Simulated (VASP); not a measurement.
# Ga3Sb (I4/mmm) in VASP: notebook

Runs on Ga3Sb. Level: PBE. Tasks: relaxation of cell and atoms.

Program: VASP 6.6.1. These are calculated values, not measurements. Logs are shortened: lines on timing, memory, paths and dates and some standing lists are left out, and cuts for length are marked.

**1. Starting point**

It takes space group I4/mmm (No. 139, tetragonal). Conventional cell: a = 4.200 Å, b = 4.200 Å, c = 9.250 Å, α = 90.00°, β = 90.00°, γ = 90.00°. Ga (site symmetry -4m2) has 8 Ga at 2.97 to 3.12 Å and 4 Sb at 3.12 Å as nearest neighbours. Ga (site symmetry 4/mmm) is surrounded by 4 Sb at 2.97 Å and 8 Ga at 3.12 Å. Sb (site symmetry 4/mmm) has 12 Ga at 2.97 to 3.12 Å as nearest neighbours.

The cell was built by a generator and needn't be a form met in nature.

**2. Relaxation of cell and atoms, PBE**

The input, INCAR:

```
SYSTEM = Ga3Sb
  ALGO = Fast
  EDIFF = 1E-4
  EDIFFG = -0.08
  ENCUT = 520
  GGA = PE
  IBRION = 2
  ISIF = 3
  ISMEAR = 0
  LASPH = .TRUE.
  LCHARG = .FALSE.
  LREAL = .FALSE.
  LWAVE = .FALSE.
  NELM = 60
  NSW = 24
  PREC = Normal
  SIGMA = 0.15
```

The input, KPOINTS:

```
k-points
0
G
  7 7 7
  0 0 0
```

The input, POSCAR:

```
Ga3Sb
1.0
   -2.1000000000      2.1000000000      4.6250000000
    2.1000000000     -2.1000000000      4.6250000000
    2.1000000000      2.1000000000     -4.6250000000
Ga Sb
3 1
Direct
    0.2500000000      0.7500000000      0.5000000000
    0.7500000000      0.2500000000      0.5000000000
    0.5000000000      0.5000000000      0.0000000000
    0.0000000000      0.0000000000      0.0000000000
```

Potentials or basis: VASP PAW PBE potentials, release 64 (Ga_d, Sb).

Run with:

```console
$ cat potpaw_PBE.64/Ga_d/POTCAR potpaw_PBE.64/Sb/POTCAR > POTCAR
$ mpirun -np 1 vasp_std > vasp.out
```

OUTCAR:

```text
SYSTEM = Ga3Sb
   EDIFF = 1E-4
   EDIFFG = -0.08
   ENCUT = 520
   GGA = PE
   IBRION = 2
   ISIF = 3
   ISMEAR = 0
   LASPH = .TRUE.
   LREAL = .FALSE.
   NELM = 60
   NSW = 24
   PREC = Normal

 ion  position               nearest neighbor table
   1  0.250  0.750  0.500-   4 3.12   4 3.12   4 3.12   4 3.12
   2  0.750  0.250  0.500-   4 3.12   4 3.12   4 3.12   4 3.12
   3  0.500  0.500  0.000-   4 2.97   4 2.97   4 2.97   4 2.97
   4  0.000  0.000  0.000-   3 2.97   3 2.97   3 2.97   3 2.97   2 3.12   1 3.12   2 3.12   1 3.12
                             2 3.12   2 3.12   1 3.12   1 3.12

  LATTYP: Found a body centered tetragonal cell.
 ALAT       =     4.2000000000
 C/A-ratio  =     2.2023809524

  Lattice vectors:

 A1 = (  -2.1000000000,   2.1000000000,   4.6250000000)
 A2 = (   2.1000000000,  -2.1000000000,   4.6250000000)
 A3 = (   2.1000000000,   2.1000000000,  -4.6250000000)

Analysis of symmetry for initial positions (statically):
=====================================================================
 Subroutine PRICEL returns:
 Original cell was already a primitive cell.

 Routine SETGRP: Setting up the symmetry group for a
 body centered tetragonal supercell.

 Subroutine GETGRP returns: Found 16 space group operations
 (whereof 16 operations were pure point group operations)
 out of a pool of 16 trial point group operations.

The static configuration has the point symmetry D_4h.

Analysis of symmetry for dynamics (positions and initial velocities):
=====================================================================
 Subroutine PRICEL returns:
 Original cell was already a primitive cell.

 Routine SETGRP: Setting up the symmetry group for a
 body centered tetragonal supercell.

 Subroutine GETGRP returns: Found 16 space group operations
 (whereof 16 operations were pure point group operations)
 out of a pool of 16 trial point group operations.

The dynamic configuration has the point symmetry D_4h.

[... 161 lines left out ...]
  Total        2.2310955      2.2310955      2.5212203      0.0000000      0.0000000      0.0000000
  in kB       43.8145579     43.8145579     49.5120679      0.0000000      0.0000000      0.0000000
  external PRESSURE =      45.7137279 kB  Pullay stress =       0.0000000 kB

 VOLUME and BASIS-vectors are now :
 -----------------------------------------------------------------------------
  energy-cutoff  :      520.00
  volume of cell :       81.59
      direct lattice vectors                 reciprocal lattice vectors
    -2.100000000  2.100000000  4.625000000     0.000000000  0.238095238  0.108108108
     2.100000000 -2.100000000  4.625000000     0.238095238  0.000000000  0.108108108
     2.100000000  2.100000000 -4.625000000     0.238095238  0.238095238  0.000000000

 POSITION                                       TOTAL-FORCE (eV/Angst)
 -----------------------------------------------------------------------------------
      2.10000     -0.00000      2.31250        -0.000000     -0.000000     -0.000000
     -0.00000      2.10000      2.31250         0.000000      0.000000     -0.000000
      0.00000      0.00000      4.62500        -0.000000     -0.000000      0.000000
      0.00000      0.00000      0.00000        -0.000000     -0.000000      0.000000
 -----------------------------------------------------------------------------------
    total drift:                               -0.000000     -0.000000      0.000000

  FREE ENERGIE OF THE ION-ELECTRON SYSTEM (eV)
  ---------------------------------------------------
  free  energy   TOTEN  =       -12.4999613240 eV

  energy  without entropy=      -12.4818815270  energy(sigma->0) =      -12.49092143

--------------------------------------- Ionic step        2  -------------------------------------------

 number of electron      43.9999889 magnetization

 Free energy of the ion-electron system (eV)
  ---------------------------------------------------
  ext. energy  EPLUGINS =         0.00000000
  ---------------------------------------------------
  free energy    TOTEN  =       -12.57871912 eV

  energy without entropy =      -12.55916800  energy(sigma->0) =      -12.56894356

 E-fermi :   5.8593     XC(G=0): -10.4700

 val. band max:        5.8308196367   @ k =  -0.4286   0.4286   0.1429
 cond. band min:       5.9377427144   @ k =  -0.4286   0.1429  -0.0000
 fundamental gap:      0.1069230777
 Fermi energy:         5.8593370936

 k-point     1 :       0.0000    0.0000    0.0000
  band No.  band energies     occupation
      1      -9.0154      2.00000
      2      -8.9628      2.00000
      3      -8.9543      2.00000
      4      -8.9116      2.00000
      5      -8.9116      2.00000
      6      -8.9026      2.00000
[... 685 lines left out ...]
     25       8.1801      0.00000
     26      10.2555      0.00000

 [... further k-points ...]

------------------------ aborting loop because EDIFF is reached ----------------------------------------

  FORCE on cell =-STRESS in cart. coord.  units (eV):
  Direction    XX          YY          ZZ          XY          YZ          ZX
  --------------------------------------------------------------------------------------
  -------------------------------------------------------------------------------------
  Total       -0.0984666     -0.0984666     -0.0151047      0.0000000      0.0000000      0.0000000
  in kB       -1.7795764     -1.7795764     -0.2729851      0.0000000      0.0000000      0.0000000
  external PRESSURE =      -1.2773793 kB  Pullay stress =       0.0000000 kB

 VOLUME and BASIS-vectors are now :
 -----------------------------------------------------------------------------
  energy-cutoff  :      520.00
  volume of cell :       88.65
      direct lattice vectors                 reciprocal lattice vectors
    -2.156507835  2.156507835  4.765635104     0.000000000  0.231856334  0.104917810
     2.156507835 -2.156507835  4.765635104     0.231856334  0.000000000  0.104917810
     2.156507835  2.156507835 -4.765635104     0.231856334  0.231856334  0.000000000

 POSITION                                       TOTAL-FORCE (eV/Angst)
 -----------------------------------------------------------------------------------
      2.15651      0.00000      2.38282        -0.000000     -0.000000     -0.000000
      0.00000      2.15651      2.38282         0.000000     -0.000000      0.000000
      2.15651      2.15651      0.00000        -0.000000      0.000000      0.000000
      4.31302      0.00000      0.00000        -0.000000      0.000000      0.000000
 -----------------------------------------------------------------------------------
    total drift:                                0.000000     -0.000000      0.000000

  FREE ENERGIE OF THE ION-ELECTRON SYSTEM (eV)
  ---------------------------------------------------
  free  energy   TOTEN  =       -12.5787191187 eV

  energy  without entropy=      -12.5591679989  energy(sigma->0) =      -12.56894356

 reached required accuracy - stopping structural energy minimisation
```

OSZICAR:

```text
N       E                     dE             d eps       ncg     rms          rms(c)
DAV:   1     0.275828867450E+03    0.27583E+03   -0.21647E+04  2088   0.278E+03
DAV:   2     0.161696893356E+02   -0.25966E+03   -0.25625E+03  2228   0.503E+02
DAV:   3    -0.115486946500E+02   -0.27718E+02   -0.27219E+02  2344   0.138E+02
DAV:   4    -0.125449549261E+02   -0.99626E+00   -0.96396E+00  2548   0.254E+01
DAV:   5    -0.125666911858E+02   -0.21736E-01   -0.21691E-01  2912   0.380E+00    0.269E+00
RMM:   6    -0.125152613403E+02    0.51430E-01   -0.94253E-02  2224   0.342E+00    0.155E+00
RMM:   7    -0.125008255305E+02    0.14436E-01   -0.49590E-02  2317   0.186E+00    0.183E-01
RMM:   8    -0.124999270132E+02    0.89852E-03   -0.50361E-03  2497   0.814E-01    0.567E-02
RMM:   9    -0.124999613240E+02   -0.34311E-04   -0.79310E-04  1854   0.276E-01
   1 F= -.12499961E+02 E0= -.12490921E+02  d E =-.125000E+02
       N       E                     dE             d eps       ncg     rms          rms(c)
DAV:   1    -0.154666714448E+02   -0.29667E+01   -0.46968E+01  2216   0.106E+02    0.972E+00
RMM:   2    -0.132294709551E+02    0.22372E+01   -0.40009E+00  2321   0.237E+01    0.468E+00
RMM:   3    -0.126311288416E+02    0.59834E+00   -0.15729E+00  2137   0.149E+01    0.619E-01
RMM:   4    -0.125827195253E+02    0.48409E-01   -0.17363E-01  2262   0.433E+00    0.300E-01
RMM:   5    -0.125790372816E+02    0.36822E-02   -0.19956E-02  2458   0.131E+00    0.991E-02
RMM:   6    -0.125785497127E+02    0.48757E-03   -0.11559E-02  2478   0.122E+00    0.658E-02
RMM:   7    -0.125787194296E+02   -0.16972E-03   -0.17792E-03  2338   0.355E-01    0.373E-02
RMM:   8    -0.125787191187E+02    0.31087E-06   -0.32849E-04  1395   0.184E-01
   2 F= -.12578719E+02 E0= -.12568944E+02  d E =-.787578E-01
```

It took 32 s on 1 thread of Intel Xeon 6975P-C (Granite Rapids), shared host; peak memory 0.22 GiB.

Results:

```
Free energy                            : -12.5787 eV
Relaxed volume                         : 22.16 Å³/atom
Relaxed cell                           : a = 5.658 Å, b = 5.658 Å, c = 5.658 Å, α = 135.19°, β = 135.19°, γ = 65.23°
Space group after relaxing (to 0.05 Å) : I4/mmm (No. 139)
Energy gained by relaxing              : 19.7 meV/atom
Ionic steps                            : 2
Pressure after relaxing                : -0.1 GPa
Band gap on the k mesh                 : none (metal or under the smearing width)
```

Stress tensor (GPa, compression positive):
```
-0.18  0.00  0.00
 0.00 -0.18  0.00
 0.00  0.00 -0.03
```

The path:
```tsv
step	energy change (eV)	largest force (eV/Å)	pressure (GPa)	volume (Å³)
1	0.0000	0.0000	4.57	81.58
2	-0.0788	0.0000	-0.13	88.65
```

Final structure:
```yaml
crystal:
  lattice:
    - [-2.15651, 2.15651, 4.76564]
    - [2.15651, -2.15651, 4.76564]
    - [2.15651, 2.15651, -4.76564]
  atoms:
    - { symbol: Ga, position: [0.25000, 0.75000, 0.50000] }
    - { symbol: Ga, position: [0.75000, 0.25000, 0.50000] }
    - { symbol: Ga, position: [0.50000, 0.50000, 0.00000] }
    - { symbol: Sb, position: [0.00000, 0.00000, 0.00000] }
```

Levels at points of the mesh, in eV from the Fermi level:
| k point | band 20 | band 21 | band 22 | band 23 | band 24 | band 25 |
| --- | --- | --- | --- | --- | --- | --- |
| (0.00, 0.00, 0.00) | -1.84 | -1.68 | -1.68 | -0.19 | -0.19 | 1.06 |

Caveat: the relaxation stopped at a loose force limit of 0.08 eV/Å, so its end isn't a converged minimum.

**3. Relaxation of cell and atoms, PBE**

This run uses another cell than the first one, of 21.03 Å³/atom, 1.031 times its volume.

INCAR is that of step 2.

The input, KPOINTS:

```
k-points
0
G
  5 5 5
  0 0 0
```

The input, POSCAR:

```
Ga3Sb
1.0
    0.0000000000      3.4777224500      3.4777224500
    3.4777224500      0.0000000000      3.4777224500
    3.4777224500      3.4777224500      0.0000000000
Ga Sb
3 1
Direct
    0.2500000000      0.2500000000      0.2500000000
    0.7500000000      0.7500000000      0.7500000000
    0.5000000000      0.5000000000      0.5000000000
    0.0000000000      0.0000000000      0.0000000000
```

Potentials or basis: VASP PAW PBE potentials, release 64 (Ga_d, Sb).

Run with:

```console
$ cat potpaw_PBE.64/Ga_d/POTCAR potpaw_PBE.64/Sb/POTCAR > POTCAR
$ mpirun -np 1 vasp_std > vasp.out
```

Run time: 18 s. Hardware: 1 thread of Intel Xeon 6975P-C (Granite Rapids), shared host; peak memory 0.16 GiB.

Results (log left out):

```
Free energy                            : -12.6928 eV
Relaxed volume                         : 21.75 Å³/atom
Relaxed cell                           : a = 4.974 Å, b = 4.974 Å, c = 4.974 Å, α = 60.00°, β = 60.00°, γ = 60.00°
Space group after relaxing (to 0.05 Å) : Fm-3m (No. 225)
Energy gained by relaxing              : 4.9 meV/atom
Ionic steps                            : 3
Pressure after relaxing                : 0.6 GPa
Band gap on the k mesh                 : none (metal or under the smearing width)
```

Step by step:
```
step  energy change (eV)  largest force (eV/Å)  pressure (GPa)  volume (Å³)
   1              0.0000                0.0000            2.71        84.12
   2             -0.0177                0.0000           -0.93        88.52
   3             -0.0198                0.0000            0.56        87.00
```

Final structure:
```
Ga Sb
1.0
     0.00000    3.51693    3.51693
     3.51693    0.00000    3.51693
     3.51693    3.51693    0.00000
Ga Sb
3 1
Direct
  0.25000 0.25000 0.25000
  0.75000 0.75000 0.75000
  0.50000 0.50000 0.50000
  0.00000 0.00000 0.00000
```

Levels at points of the mesh, in eV from the Fermi level:
```tsv
k point	band 20	band 21	band 22	band 23	band 24	band 25
(0.00, 0.00, 0.00)	-1.83	-1.83	-0.50	-0.50	-0.50	-0.50
```

Caveat: the relaxation stopped at a loose force limit of 0.08 eV/Å, so its end isn't a converged minimum.
